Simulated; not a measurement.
## ZnP: the effect of functional

Crystal: ZnP.

```xyz
2
Lattice="3.4194 0.0000 0.0000 0.0000 3.4194 0.0000 0.0000 0.0000 3.4194" Properties=species:S:1:pos:R:3 pbc="T T T"
Zn    0.0000    0.0000    0.0000
P     1.7097    1.7097    1.7097
```

The cell was built by a generator and needn't be a form met in nature.

Alike in all runs:

| Quantity | Value |
| --- | --- |
| Program | unnamed code |
| Task | band structure |
| Potentials or basis | built-in PAW |
| k mesh | 8 × 8 × 8 |
| Occupations | fermi-dirac, width 0.05 eV |
| Spin | no spin polarisation |

```csv
functional,cutoff,pressure (GPa)
LDA,420 eV (not typed: the program's choice for these potentials),-16.2
PBE,420 eV (not typed: the program's choice for these potentials),-11.8
PBEsol,420 eV (not typed: the program's choice for these potentials),-14.8
RPBE,420 eV (not typed: the program's choice for these potentials),-10.1
revPBE,420 eV (not typed: the program's choice for these potentials),-10.6
BLYP,420 eV (not typed: the program's choice for these potentials),?
r2SCAN,500 eV (not typed: the program's choice for these potentials),-13.4
```

Problem. What does the run with functional BLYP give?

Solution. Pressure -6.6 GPa.

Caveats: the PAW data sets come from PBE, with cores solved anew for the run's functional, which leaves a small shift of forces and pressure (some runs).

Wall time of the runs with 2 atoms in the input: PBE band structure, 1.2 s; PBEsol band structure, 1.3 s; BLYP band structure, 1.4 s; RPBE band structure, 1.4 s; revPBE band structure, 1.6 s; LDA band structure, 1.7 s; r2SCAN band structure, 3.4 s. They ran on 2 threads of Arm Neoverse V2. This isn't a like-for-like benchmark. The hosts were shared, and the program was a development build.
